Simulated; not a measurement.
**Time and memory for In2Si2O7**

```yaml
crystal:
  lattice:
    - [3.313, -4.302, 0.0]
    - [3.313, 4.302, 0.0]
    - [-1.05404, 0.0, 4.58747]
  atoms:
    - { symbol: In, position: [0.6937393617, 0.3062606383, 0.0] }
    - { symbol: In, position: [0.3062606383, 0.6937393617, 0.0] }
    - { symbol: Si, position: [0.2217859884, 0.2217859884, 0.4110453177] }
    - { symbol: Si, position: [0.7782140116, 0.7782140116, 0.5889546823] }
    - { symbol: O, position: [0.0, 0.0, 0.5] }
    - { symbol: O, position: [0.3920573927, 0.3920573927, 0.7190432077] }
    - { symbol: O, position: [0.6079426073, 0.6079426073, 0.2809567923] }
    - { symbol: O, position: [0.0795423291, 0.3944797796, 0.2213936326] }
    - { symbol: O, position: [0.6055202204, 0.9204576708, 0.7786063674] }
    - { symbol: O, position: [0.9204576708, 0.6055202204, 0.7786063674] }
    - { symbol: O, position: [0.3944797796, 0.0795423291, 0.2213936326] }
kpoints:
  mp_grid: { grid: [5, 5, 5] }
scf:
  occupations: { method: fermi_dirac, width: 0.02 }
hamiltonian:
  xc: r2scan
  pseudopotentials: { kind: paw, frozen_core: stored }
output:
  forces: true
  stress: true
  populations: true
  efg: { quadrupole_moments_barn: { In: 0.772, O: -0.02558 } }
```

```sh
dft run input.yaml --threads 1 --pin off --max-ram 3072MiB --backend cpu --events-out ev --progress --plain --runs-dir out
```

It runs on 1 thread of Intel Xeon Platinum 8375C CPU @ 2.90GHz (Ice Lake) (x86_64; 16 cores open to the job, memory cap 3.0 GiB, no GPU), a shared host with a load of 0.3 a core.

(1) How much time and memory should be set aside?

Results:

(1) About 32 s of wall time (31 s of CPU time) and 0.8 GiB. The run holds 76 valence electrons in 49 bands, about 3297 plane waves a k-point and 39 irreducible k-points, and took 8 SCF iterations. Times on a shared host vary by tens of per cent.
